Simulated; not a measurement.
# Relaxing KH₃

Method: DFT PBE, scalar-relativistic, plane waves, PAW. Cutoff 420 eV, Γ-centred k mesh, Gaussian smearing, no spin polarisation in the final step.

KH₃ was placed on the BiF3 (D0_3) structure type (Fm-3m, No. 225), with K in place of Bi, H in place of F, at a guessed volume.

```
CELL_PARAMETERS angstrom
0.00000 3.15258 3.15258
3.15258 0.00000 3.15258
3.15258 3.15258 0.00000
ATOMIC_POSITIONS crystal
K 0.00000 0.00000 0.00000
H 0.50000 0.50000 0.50000
H 0.25000 0.25000 0.25000
H 0.75000 0.75000 0.75000
```

Cell and atoms relax at zero pressure; the relaxation can't lower the symmetry of the start.

Energies over the elements count from the elements' standard structures at the same level (H₂ as a molecule), with no empirical corrections.

**Question.** What does it relax into?

**Answer.** It keeps Fm-3m (No. 225). The result still has the BiF3 (D0_3) structure. Conventional cell: a = 5.951 Å. K is coordinated by 8 H at 2.58 Å and 6 H at 2.98 Å; H on Wyckoff site b (1 atom of the primitive cell) has 8 H at 2.58 Å and 6 K at 2.98 Å; H on Wyckoff site c (2 atoms of the primitive cell) has 4 H at 2.58 Å, 4 K at 2.58 Å and 6 H at 2.98 Å.

```xyz
4
Lattice="0.0000 2.9757 2.9757 2.9757 0.0000 2.9757 2.9757 2.9757 0.0000" Properties=species:S:1:pos:R:3 pbc="T T T"
K     0.0000    0.0000    0.0000
H     2.9757    2.9757    2.9757
H     1.4878    1.4878    1.4878
H     4.4635    4.4635    4.4635
```

**Question.** What are its volume, energy, density and gap?

**Answer.** The volume per atom is 13.17 Å³. The density is 1.33 g/cm³, the energy over the elements is 0.97 eV/atom and the gap on the 14×14×14 mesh is 0 eV (a metal).

The final run used a 14×14×14 mesh on its 4-atom cell and 0.10 eV smearing. The k mesh leaves about 4 meV/atom of noise in metals. A structure relaxed within its symmetry needn't be a true minimum. The steps took roughly 28 core-seconds in all.

Cost: 3 runs of about 0.46 core-minutes in all, on Arm Neoverse V1 (shared hosts).